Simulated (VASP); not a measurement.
# Settings for Ge: charges projected on sites

Ge, Fd-3m (no. 227), 2 atoms in the cell. LDA, site projections; PAW potentials Ge_d (LDA set). VASP 6.6.1.

Wanted: projected electrons within 0.01 e.

Projected electrons: the deviation is the largest of any single atom's charge.

POSCAR:
```
Ge
1.0
    0.0000000000      2.8289100000      2.8289100000
    2.8289100000      0.0000000000      2.8289100000
    2.8289100000      2.8289100000      0.0000000000
Ge
2
Direct
    0.7500000000      0.7500000000      0.7500000000
    0.5000000000      0.5000000000      0.5000000000
```

The series start from Cutoff ENCUT (eV): 500; k mesh: 7 × 7 × 7; PREC: Accurate. Each series keeps the choices made before it, and each single choice may use up half of a tolerance. Times cover all steps of a run.

## Cutoff ENCUT (eV)

| Cutoff ENCUT (eV) | Projected electrons, largest deviation (e) | Time (s) |
|---|---|---|
| 300 | 0.002 | 8.8 |
| 400 | 0.001 | 15 |
| 500 | 0.001 | 21 |
| 700 (reference) | 0.000 | 24 |

Chosen: 300, the loosest value from which every tighter one stays within half of the tolerance.

## k mesh

| k mesh | Projected electrons, largest deviation (e) | Time (s) |
|---|---|---|
| 3 × 3 × 3 | 0.023 | 6.4 |
| 5 × 5 × 5 | 0.004 | 7.8 |
| 7 × 7 × 7 | 0.001 | 8.8 |
| 9 × 9 × 9 | 0.000 | 13 |
| 12 × 12 × 12 (reference) | 0.000 | 22 |

Chosen: 5 × 5 × 5.

## PREC

| PREC | Projected electrons, largest deviation (e) | Time (s) |
|---|---|---|
| Accurate | 0.000 | 7.8 |
| Normal | 0.001 | 5.2 |
| Single | 0.001 | 6.7 |

Chosen: Accurate; Normal would be accurate enough too and is faster here.

## All choices together

| Input | Projected electrons, largest deviation (e) | Time (s) |
|---|---|---|
| program defaults, k points 0.5 per Å apart (naive) | 0.012 | 4.9 |
| chosen settings | 0.005 | 7.8 |
| reference settings throughout | 0.000 | 55 |

The tolerance is met.

## The input

INCAR.step1:
```
ALGO = Normal
EDIFF = 1E-6
ENCUT = 300
GGA = CA
ISMEAR = 0
KPAR = 2
LASPH = True
LCHARG = False
LREAL = False
LWAVE = True
NBANDS = 21
NELM = 120
PREC = Accurate
SIGMA = 0.02
```

INCAR.step2, as INCAR.step1 but for:
```
- ALGO = Normal
- LWAVE = True
- NELM = 120
+ ALGO = None
+ ISTART = 1
+ LORBIT = 11
+ LWAVE = False
+ NELM = 1
```

INCAR.step3, as INCAR.step2 but for:
```
- LORBIT = 11
+ LORBIT = 1
+ RWIGS = 1.200
```

KPOINTS:
```
Automatic mesh
0
Gamma
  5 5 5
  0 0 0
```

Commands (each step's output is kept before the next begins):
```
cat potpaw_LDA.64/Ge_d/POTCAR > POTCAR
cp INCAR.step1 INCAR
mpirun -np 2 vasp_std > vasp.out
cp INCAR.step2 INCAR
mpirun -np 2 vasp_std > vasp.out
cp INCAR.step3 INCAR
mpirun -np 2 vasp_std > vasp.out
```

Limits: no moments are computed without spin; projected charges hang on the spheres or projectors and don't add up to the electrons in the cell.

The chosen input took VASP 6.6.1 7.8 s on 2 cores (Intel Xeon Platinum 8375C @ 2.90GHz (Ice Lake)), a shared host.
